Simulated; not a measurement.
# Electric field gradients in SnS under strain

The cell is a COD entry, relaxed with PBE at fixed cell and then changed (z compressed by 1 %, ions relaxed).

```
CELL_PARAMETERS angstrom
11.32000 0.00000 0.00000
0.00000 4.05000 0.00000
0.00000 0.00000 4.19958
ATOMIC_POSITIONS crystal
Sn 0.12019 0.25000 0.10447
Sn 0.37981 0.75000 0.60447
Sn 0.62019 0.25000 0.39553
Sn 0.87981 0.75000 0.89553
S 0.85148 0.25000 0.47714
S 0.64852 0.75000 0.97714
S 0.35148 0.25000 0.02286
S 0.14852 0.75000 0.52286
```

Sites (sets of like atoms) are named by element and the number of their first atom in this list.

Computed with an electronic-structure code: DFT, PBE, plane waves and PAW, scalar-relativistic, 420 eV cutoff, Γ-centred 4×11×10 k-points, Fermi–Dirac smearing 0.02 eV.

Conventions: |V_zz| ≥ |V_yy| ≥ |V_xx|, η = (V_xx − V_yy)/V_zz, C_Q = eQV_zz/h.

³³S: I = 3/2, Q = -69.40 mb. Nuclear quadrupole moments: year-2017 set (Pyykkö).

| site | atoms (order as listed) | first shell | V_xx, V_yy, V_zz (10²¹ V/m²) | η | C_Q (MHz) |
| --- | --- | --- | --- | --- | --- |
| Sn | 1, 2, 3, 4 | 3 S at 2.64–2.70 Å; also 2 S at 3.19 Å | 3.82, 7.29, -11.11 | 0.31 | – |
| S | 5, 6, 7, 8 | 3 Sn at 2.64–2.70 Å; also 2 Sn at 3.19 Å | 1.22, 1.54, -2.77 | 0.12 | 4.65 |

Sn has no stable isotope with a ground-state quadrupole moment in the table, so no C_Q is given.

Without spin–orbit coupling (the program notes it for Sn) the gradients can shift by some per cent, and by up to a factor of two, as the program warns.

The relaxation (4 steps) took 2.4 min of wall time (2.4 min of CPU time) and 1.1 GiB at its peak, on 1 thread of Intel Xeon Platinum 8488C (Sapphire Rapids) (x86_64; 16 cores open to the job, memory cap 3.0 GiB, no GPU), a shared host with a load of 0.6 a core.
